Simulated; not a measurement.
Theory: DFT PBE, scalar-relativistic, plane waves, PAW. Settings: cutoff 420 eV, Γ-centred meshes spaced at most about 0.3 Å⁻¹, and about 0.25 Å⁻¹ or finer for metals (2π included), Gaussian smearing. No spin polarisation.

All energies are static (0 K, no zero-point motion).

Task: Which of these relaxed structures of Sb2O is the lowest in energy?
A.

```
Sb O
1.0
    -1.57781    1.57781    5.86480
     1.57781   -1.57781    5.86480
     1.57781    1.57781   -5.86480
Sb O
2 1
Cartesian
  0.0000 0.0000 7.3944
  0.0000 0.0000 4.3352
  0.0000 0.0000 0.0000
```

B.

```
Sb O
1.0
     4.86863    0.00000    0.00000
    -2.43432    4.21636    0.00000
     0.00000    0.00000    3.02279
Sb O
2 1
Direct
  0.33333 0.66667 0.50000
  0.66667 0.33333 0.50000
  0.00000 0.00000 0.00000
```

C.

```
Sb O
1.0
     0.00000    3.13335    3.13335
     3.13335    0.00000    3.13335
     3.13335    3.13335    0.00000
Sb O
2 1
Direct
  0.25000 0.25000 0.25000
  0.75000 0.75000 0.75000
  0.00000 0.00000 0.00000
```

Result: A. The next of these, C, lies 182 meV/atom higher. Forms: A I4/mmm; C anti-fluorite type, Fm-3m; B P6/mmm. Counting O atoms around Sb (those within 1.25 times the shortest such distance or 1.15 times the sum of covalent radii, 1.27 where that leaves under three; the shortest distance is added where it exceeds 1.18 times the sum of covalent radii): A has Sb 4 from 2.7 Å; C has Sb 4 from 2.7 Å; B has Sb 6 from 3.2 Å. B holds Sb–Sb bonds in all directions (shortest 2.81 Å) (bonds between like non-metal atoms; other contacts aren't counted). All come from invented guesses. The lowest form computed isn't among them: it has space group P4_2/mnm (No. 136), 22.4 Å³/atom and lies 292 meV/atom below the best shown. Even the lowest of the cells shown lies +0.09 eV/atom against the elements.

Weakly bound directions are ill-defined at this level, which has no dispersion term (I4/mmm), and this can change margins and order among such cells. These runs have no spin–orbit coupling, which can matter for Sb. O stands nearly free of neighbours here, and without spin polarisation the energy of such atoms comes out too high. Cells relaxed within their symmetry can be saddle points. Some structure types and database cells were kept out of the candidates from the start, so a known form may be missing.
